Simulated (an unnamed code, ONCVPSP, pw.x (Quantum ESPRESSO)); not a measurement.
## What a changed setting does to a pw.x run (fcc W)

Potential: optimised norm-conserving Vanderbilt (ONCV), ONCVPSP 4.0.1.1 (patched build), PBE; core [Kr] 4d10 4f14, reference 5s2 5p6 5d4 6s2; waves: 5s+6s: rc 1.85 bohr, ncon 3, nbas 7, qcut 5.7 1/bohr, 2 projectors; 5p: rc 2.10 bohr, ncon 3, nbas 6, qcut 7.8 1/bohr, 3 projectors, debl 0.7 Ha; 5d: rc 1.60 bohr, ncon 4, nbas 8, qcut 5.9 1/bohr, 2 projectors, debl 3.4 Ha; local part: polynomial inside 1.40 bohr (lpopt 5, dvloc0 6 Ha); core correction: none. In the p channel the program set the typed energies aside and used -1.588, 0.250, 0.950 Ha.

The reference run (k-mesh 14³, cutoffs 40/160 Ry, Fermi–Dirac 0.01 Ry, mixing_beta 0.4, conv_thr 1e-9, no spin) gives -1.81 GPa at 16.478 Å³/atom, where all-electron LAPW gives -0.06 GPa. This run, with its own iteration cap, changes tot_charge to 3, a wrong or extreme entry chosen on purpose.

```
&control
  calculation='scf', prefix='x', pseudo_dir='./', outdir='./tmp', tstress=.true., disk_io='none'
/
&system
  ibrav=0, nat=1, ntyp=1, ecutwfc=40, ecutrho=160, nbnd=15,
  occupations='smearing', smearing='fd', degauss=0.01, tot_charge=3
/
&electrons
  conv_thr=1e-09, mixing_beta=0.4, electron_maxstep=70
/
ATOMIC_SPECIES
W 1.0 W.UPF
CELL_PARAMETERS angstrom
  0.00000000 2.01972156 2.01972156
  2.01972156 0.00000000 2.01972156
  2.01972156 2.01972156 0.00000000
ATOMIC_POSITIONS crystal
W 0.0000 0.0000 0.0000
K_POINTS automatic
14 14 14 0 0 0
```

```bash
pw.x < W.scf.in > W.scf.out
```

Question: How does the run end?

Answer: It converges in 7 iterations; the free energy moves by -60.56 eV/atom and the pressure by -675.23 GPa. The cell is charged against a uniform background, so energy and pressure depend on the zero of the potential and are not those of the crystal.

```
Message from routine setup:
     using ibrav=0 with symmetry is DISCOURAGED, use correct ibrav instead
     lattice parameter (alat)  =       5.3977  a.u.
     unit-cell volume          =     111.1991 (a.u.)^3
     number of electrons       =        11.00
     number of Kohn-Sham states=           15
     kinetic-energy cutoff     =      40.0000  Ry
     charge density cutoff     =     160.0000  Ry
     scf convergence threshold =      1.0E-09
     Exchange-correlation= PBE
     number of k points=   104  Fermi-Dirac smearing, width (Ry)=  0.0100
     iteration #  1     ecut=    40.00 Ry     beta= 0.40
     total energy              =    -142.38566559 Ry
     estimated scf accuracy    <       1.18244529 Ry
     iteration #  2     ecut=    40.00 Ry     beta= 0.40
     total energy              =    -142.36347322 Ry
     estimated scf accuracy    <       0.16031751 Ry
     iteration #  3     ecut=    40.00 Ry     beta= 0.40
     total energy              =    -142.39336815 Ry
     estimated scf accuracy    <       0.00026141 Ry
     iteration #  4     ecut=    40.00 Ry     beta= 0.40
     total energy              =    -142.39345473 Ry
     estimated scf accuracy    <       0.00004892 Ry
     iteration #  5     ecut=    40.00 Ry     beta= 0.40
     total energy              =    -142.39346039 Ry
     estimated scf accuracy    <       0.00000024 Ry
     iteration #  6     ecut=    40.00 Ry     beta= 0.40
     total energy              =    -142.39346037 Ry
     estimated scf accuracy    <       0.00000008 Ry
     iteration #  7     ecut=    40.00 Ry     beta= 0.40
     the Fermi energy is    19.5209 ev
!    total energy              =    -142.39346038 Ry
     estimated scf accuracy    <          5.7E-10 Ry
     smearing contrib. (-TS)   =      -0.00508791 Ry
     The total energy is F=E-TS. E is the sum of the following terms:
     one-electron contribution =     -28.80223081 Ry
     hartree contribution      =      16.46704227 Ry
     xc contribution           =     -12.33000452 Ry
     ewald contribution        =    -117.72317940 Ry
     convergence has been achieved in   7 iterations
          total   stress  (Ry/bohr**3)                   (kbar)     P=    -6770.50
     Message from routine punch:
     Nothing written, as per user request (disk_io='none')
```

The run took about 17 s on one core of a shared host (Neoverse-N1, 64 threads, 124 GiB, load 55).

Quantum ESPRESSO was version 7.5.
